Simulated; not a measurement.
**NbN (rocksalt type): a relaxation**

Wanted: a converged relaxation for NbN (rocksalt type), and a check of what comes out. The structure is shown as the input types it.

Computed with an electronic-structure code (DFT, r2SCAN, PAW with the program's default frozen-core files, scalar-relativistic, unless a step's input says otherwise).

**1. Starting point**

The structure is cubic, space group Fm-3m (No. 225). The conventional cell has a = 4.309 Å, b = 4.309 Å, c = 4.309 Å, α = 90.00°, β = 90.00°, γ = 90.00°. Around Nb (site symmetry m-3m) lie 6 N at 2.15 Å. N (site symmetry m-3m) is surrounded by 6 Nb at 2.15 Å.

The input asks for a charge of +0.5 e on the cell.

Coordinates:

```
Nb N
1.0
     0.00000    2.15443    2.15443
     2.15443    0.00000    2.15443
     2.15443    2.15443    0.00000
Nb N
1 1
Direct
  0.00000 0.00000 0.00000
  0.50000 0.50000 0.50000
```

**2. Input and run**

Contents of input.yaml:

```yaml
crystal:
  lattice:
    - [0.0, 2.15443469, 2.15443469]
    - [2.15443469, 0.0, 2.15443469]
    - [2.15443469, 2.15443469, 0.0]
  atoms:
    - { symbol: Nb, position: [0.0, 0.0, 0.0] }
    - { symbol: "N", position: [0.5, 0.5, 0.5] }
kpoints:
  mp_grid: { grid: [17, 17, 17] }
scf:
  occupations: { method: fermi_dirac, width: 0.1 }
  max_iter: 60
hamiltonian:
  xc: r2scan
  pseudopotentials: { kind: paw }
output:
  forces: true
  stress: true
relax:
  f_tol: 0.005
  max_steps: 40
  cell: {}
total_charge: 0.5
```

The run is started by

```sh
$ dft run input.yaml --threads 2 --pin off --max-ram 4096MiB --backend cpu --events-out ev --progress --plain --runs-dir out
```

Q: Will this input give a usable result? If not, why, and what should change?

This run ends as converged. Convergence says nothing about whether the input makes sense.

Look at the input: total_charge is 0.5. With this charge the calculation describes a differently charged system.

To check: delete total_charge (the default then holds).

Cost: of two timed runs behind this (inputs of 2 atoms), the shorter took 12 s of wall time and the longer 13 s, on 2 threads of Arm Neoverse V2. The hosts were shared, so the times are rough. The program was a development build.
